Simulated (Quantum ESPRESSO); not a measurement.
**GaF in Quantum ESPRESSO: convergence with k mesh**

GaF:

```
Ga F
1.0
     0.00000    2.84624    2.84624
     2.84624    0.00000    2.84624
     2.84624    2.84624    0.00000
Ga F
1 1
Direct
  0.26053 0.25401 0.25647
  0.99109 0.00245 0.00441
```

The cell was built by a generator and needn't be a form met in nature.

The cell isn't the ideal one: atoms moved at random, drawn with an rms of 0.1 Å.

- Program: Quantum ESPRESSO 7.5
- Task: single point
- Functional: PBE
- Potentials or basis: unnamed-code NC SR PBE
- Cutoff: 1320 eV
- Density cutoff: 5279 eV
- k mesh: 1 × 1 × 1
- Occupations: cold, width 0.136 eV
- Spin: no spin polarisation

These are the settings of the first run; the series varies k mesh, with any setting tied to it.

Hardware: 1 thread of Arm Neoverse V1 (shared host).

Problem. The values tried are 1 × 1 × 1, 2 × 2 × 2, 3 × 3 × 3, 4 × 4 × 4, 5 × 5 × 5, 6 × 6 × 6, 7 × 7 × 7, 8 × 8 × 8, loosest first. From which on does the pressure stay within 0.1 GPa of the tightest run that finished?

Solution. From 4 × 4 × 4 on.

```tsv
k mesh	energy less the tightest run, at zero smearing (meV/atom)	pressure (GPa)	largest force (eV/Å)	gap on the mesh (eV)	SCF cycles	CPU time (s)	peak memory (GiB)
1 × 1 × 1	-749.72	-8.66	0.268	8.034	10	2.4	0.06
2 × 2 × 2	66.97	1.72	0.008	2.336	10	10	0.07
3 × 3 × 3	-4.60	-0.11	0.021	3.436	11	19	0.08
4 × 4 × 4	0.36	0.04	0.020	2.265	11	47	0.1
5 × 5 × 5	-0.03	0.03	0.021	2.696	11	81	0.14
6 × 6 × 6	0.00	0.03	0.021	2.265	11	140	0.2
7 × 7 × 7	0.00	0.03	0.021	2.495	11	220	0.27
8 × 8 × 8	0.00	0.03	0.021	2.265	11	340	0.38
```

Against the tightest run, the energy stays within 1 meV/atom from 4 × 4 × 4 on; the largest force stays within 0.005 eV/Å from 3 × 3 × 3 on. Not settled before the last step: the gap on the mesh (to 0.01 eV). Meshes of other sizes hit other points, so gaps and Fermi surfaces needn't settle smoothly. The tightest run that finished is the yardstick and may itself not be fully converged.

Caveat, for the tightest run too: this smearing can shift energies of a crystal with a gap.
